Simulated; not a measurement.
# Ordered cells of B(As,Sb) on the zincblende lattice

Small ordered supercells, each relaxed with r2SCAN; x is the share of Sb. They stand for particular orderings, not for the random alloy. No spin polarisation and no zero-point or thermal terms; whether a cell exists isn't addressed.

- B₄SbAs₃ (Cm, 8 atoms): it is monoclinic, Cm (No. 8); conventional cell a = 11.494 Å, b = 3.466 Å, c = 6.014 Å, β = 100.0°, 14.75 Å³ an atom. As has 4 B at 2.07–2.13 Å; As has 4 B at 2.06–2.12 Å; As has 4 B at 2.04–2.10 Å; Sb has 4 B at 2.20–2.25 Å; B has 3 As at 2.11 Å and 1 Sb at 2.25 Å; B has 4 As at 2.10–2.13 Å; B has 3 As at 2.07–2.09 Å and 1 Sb at 2.23 Å; B has 2 As at 2.04–2.06 Å and 2 Sb at 2.20 Å.
- B₄SbAs₃ (Pmm2, 8 atoms): space group Pmm2 (No. 25), orthorhombic; a = 3.466 Å, b = 6.937 Å, c = 4.902 Å in the conventional setting, 14.73 Å³ an atom. Around As lie 4 B at 2.08–2.11 Å; around B lie 3 As at 2.06–2.10 Å and 1 Sb at 2.24 Å; around As lie 4 B at 2.06–2.11 Å; around B lie 4 As at 2.11 Å; around Sb lie 4 B at 2.21–2.24 Å; around B lie 2 As at 2.08 Å and 2 Sb at 2.21 Å.
- B₃SbAs₂ (I-4m2, 6 atoms): it is tetragonal, I-4m2 (No. 119); conventional cell a = 3.491 Å, c = 14.867 Å, 15.10 Å³ an atom. Around As lie 4 B at 2.10–2.11 Å; around B lie 4 As at 2.11 Å; around B lie 2 As at 2.10 Å and 2 Sb at 2.22 Å; around Sb lie 4 B at 2.22 Å.
- B₂SbAs (Pmn2_1, 8 atoms): the symmetry is Pmn2_1 (No. 31, orthorhombic); conventional cell a = 3.550 Å, b = 7.110 Å, c = 5.010 Å, 15.81 Å³ an atom. Around As lie 4 B at 2.06–2.13 Å; around B lie 3 As at 2.09–2.13 Å and 1 Sb at 2.28 Å; around Sb lie 4 B at 2.23–2.28 Å; around B lie 1 As at 2.06 Å and 3 Sb at 2.23–2.26 Å.
- B₃Sb₂As (I-4m2, 6 atoms): space group I-4m2 (No. 119), tetragonal; conventional cell a = 3.603 Å, c = 15.326 Å, 16.58 Å³ an atom. Around As lie 4 B at 2.14 Å; around B lie 2 As at 2.14 Å and 2 Sb at 2.25 Å; around Sb lie 4 B at 2.24–2.25 Å; around B lie 4 Sb at 2.24 Å.
- B₄Sb₃As (P-4m2, 8 atoms): it is tetragonal, P-4m2 (No. 115); conventional cell a = 3.632 Å, c = 10.281 Å, 16.95 Å³ an atom. Around As lie 4 B at 2.15 Å; around B lie 2 As at 2.15 Å and 2 Sb at 2.26 Å; around Sb lie 4 B at 2.25–2.26 Å; around B lie 4 Sb at 2.25 Å; around Sb lie 4 B at 2.25 Å.
- B₄Sb₃As (Pmm2, 8 atoms): the symmetry is Pmm2 (No. 25, orthorhombic); conventional cell a = 3.632 Å, b = 7.267 Å, c = 5.133 Å, 16.93 Å³ an atom. As has 4 B at 2.09–2.16 Å; B has 2 As at 2.16 Å and 2 Sb at 2.27 Å; Sb has 4 B at 2.24–2.27 Å; B has 1 As at 2.09 Å and 3 Sb at 2.25–2.29 Å; Sb has 4 B at 2.25–2.29 Å; B has 4 Sb at 2.24–2.25 Å.

d is direct, i indirect.
```csv
cell,x,volume (Å³/atom),"gap, PBE (eV)","gap, r2SCAN (eV)","gap, HSE06 (eV)"
"B4SbAs3 (Cm, 8 atoms)",0.250,14.75,"0.89 i (Γ → (3/8, 3/8, -1/4))","1.04 i (Γ → (3/8, 3/8, -1/4))",–
"B4SbAs3 (Pmm2, 8 atoms)",0.250,14.73,0.87 i (Γ → Γ–Z (0.40)),1.02 i (Γ → Γ–Z (0.40)),1.49 i (Γ → Γ–Z (0.40))
"B3SbAs2 (I-4m2, 6 atoms)",0.333,15.10,0.85 i (Γ → Γ–M (0.40)),0.99 i (Γ → Γ–M (0.41)),1.44 i (Γ → Γ–M (0.41))
"B2SbAs (Pmn2_1, 8 atoms)",0.500,15.81,0.72 i (Γ → Γ–Z (0.33)),0.85 i (Γ → Γ–Z (0.36)),1.30 i (Γ → Γ–Z (0.36))
"B3Sb2As (I-4m2, 6 atoms)",0.667,16.58,0.72 i (Γ → Γ–M (0.50)),0.83 i (Γ → Γ–M (0.48)),1.27 i (Γ → Γ–M (0.48))
"B4Sb3As (P-4m2, 8 atoms)",0.750,16.95,0.66 i (Γ → Γ–Z (0.70)),0.76 i (Γ → Γ–Z (0.69)),1.23 i (Γ → Γ–Z (0.69))
"B4Sb3As (Pmm2, 8 atoms)",0.750,16.93,0.72 i (Γ → Γ–Z (0.30)),0.84 i (Γ → Γ–Z (0.31)),1.27 i (Γ → Γ–Z (0.31))
```

(1) Which of the orderings at x = 0.750 has the lowest r2SCAN energy?

Answers

(1) B₄Sb₃As (Pmm2, 8 atoms); above it B₄Sb₃As (P-4m2, 8 atoms) by 9 meV an atom.

Spin-orbit coupling is left out, which matters wherever the heavy atoms make up the band edges.

Where an edge lies off the special points, it is a point of the mesh or the k point where a search put PBE's edge or least direct gap, reused for the other functionals, whose own edges may lie a little apart.

The meshes of the hybrids are coarse, so their gaps aren't converged to the digits shown.

Wall times with 6 to 8 atoms in the input: PBE band structure (7 runs), 7.5 to 49 s each; r2SCAN single point (7 runs), 10 to 79 s each; PBE relaxation (6 runs), 9.7 s to 2.2 min each; r2SCAN relaxation (7 runs), 24 s to 4.9 min each; HSE06 single point (6 runs), 49 s to 10 min each. They ran on 4 threads of various AMD EPYC, Arm Neoverse and Intel Xeon processors. Launch command: `dft run input.yaml --threads 4 --pin off --max-ram 6451MiB --backend cpu --events-out ev --progress --plain --runs-dir out`. The times give a sense of scale, and aren't a controlled comparison. The hosts were shared, so the times are rough. The program was a development build.
